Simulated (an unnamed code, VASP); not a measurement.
## Be in VASP and in the unnamed code

```
Be
1.0
     2.24249    0.00000    0.00000
    -1.12125    1.94205    0.00000
     0.00000    0.00000    3.47360
Be
2
Direct
  0.00000 0.00000 0.25978
  0.00000 0.00000 0.74022
```

Alike in both runs: task relaxation of cell and atoms; functional PBE; k mesh 12 × 12 × 6; occupations gaussian, width 0.1 eV; no spin polarisation.

```csv
,VASP,unnamed code
version,VASP 6.6.1,unnamed code
potentials or method,"VASP PAW PBE potentials, release 64 (Be)","scalar-relativistic, plane waves, PAW"
plane-wave cutoff (eV),600,420
valence electrons in the cell,4,4
```

|  | VASP | unnamed code | unnamed code less VASP |
| --- | --- | --- | --- |
| gap on the k mesh at the Fermi level, each at its own relaxed structure (eV) | none | none | - |
| relaxed volume (Å³/atom) | 9.81 | 9.75 | -0.061 |
| relaxed cell length with the largest relative difference (Å) | 4.932 | 4.895 | -0.0371 |
| energy change over the relaxation (meV/atom) | -750 | -750 | +0.2 |

A gap of «none» marks a metal or a gap that the smearing closes.

Caveats: the volume moved by over 15 % (VASP).

Run times:

|  | VASP | unnamed code |
| --- | --- | --- |
| wall time | not given | 17 s |
| run on | 1 core | 1 thread |
| processor | Intel Xeon 6975P-C (Granite Rapids) | Arm Neoverse N1 |
| launch command | `mpirun -np 1 vasp_std > vasp.out` | `dft run input.yaml --threads 1 --pin off --max-ram 2560MiB --backend cpu --events-out ev --progress --plain --runs-dir out` |

Each time is that of a single run on a host shared with other jobs, which can slow it. The unnamed code's time covers its whole relaxation, of 13 steps. The unnamed code was a development build.
